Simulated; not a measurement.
# Equation of state of iron, hcp

Theory: DFT, LDA (PW92), plane waves (420 eV) with PAW, scalar-relativistic. (PAW data from PBE, frozen cores regenerated.)

The cell is scaled uniformly from the relaxed one, with fractional coordinates and shape fixed. Energies are extrapolated to zero smearing, pressures are those at the given smearing. Magnetic state: non-magnetic.

```
V (Å³/atom)  E − E₀ (meV/atom)  P (GPa)
      8.402              188.3    59.53
      8.784               76.8    35.12
      9.166               17.5    15.59
      9.548                0.0    -0.06
      9.930               15.9   -12.57
     10.312               58.5   -22.58
     10.694              122.5   -30.55
```

Q: Fit a third-order Birch-Murnaghan equation.

A: V₀ = 9.54 Å³/atom, B₀ = 349 GPa, B₀′ = 4.5.

Run times: 7 timed runs behind this (inputs of 2 atoms) needed 12 to 22 s of wall time each (median 15 s), on 2 threads of Intel Xeon Platinum 8259CL (Skylake/Cascade Lake). The hosts were shared, so the times are rough. The program was a development build.
